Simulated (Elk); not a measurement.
# A metal with nuclear charge 42.75 (Mo–Tc)

In a virtual crystal each site holds one averaged atom with a fractional nuclear charge, a model of a random alloy or of doping without local disorder.

Elk 11.2.3 (with local patches), all-electron APW+lo, LDA, scalar-relativistic bands, R·Kmax = 7.5, lmax = 8, energies extrapolated to zero smearing, Fermi–Dirac smearing of 0.054 eV, spheres of 2.45 bohr, meshes bcc 17×17×17, fcc 17×17×17, hcp 16×16×9; all structures at 15.65 Å³/atom, hcp at c/a = 1.62. For eight real non-magnetic metals such differences agreed with a second LAPW code within 2 meV/atom on the same meshes, but the meshes themselves leave up to 10 meV/atom. N(EF) comes from the interpolated density of states. The volume was set, not relaxed.

| structure | E − E(bcc, no spin) (meV/atom) | N(EF), interpolated DOS (states/eV/atom) |
| --- | --- | --- |
| bcc | 0.0 | ? |
| fcc | -59.9 | 1.08 |
| hcp | ? | 1.29 |

Give the missing entry: row "hcp", column "E − E(bcc, no spin) (meV/atom)".

-72.5.

What belongs in the row "bcc", column "N(EF), interpolated DOS (states/eV/atom)"?

1.40.

Cost: 3 timed runs behind this took 24 to 61 s of wall time each, on one thread of Arm Neoverse N1. Launch command: `OMP_NUM_THREADS=1 elk`. The hosts were shared with other jobs, which can slow a run.
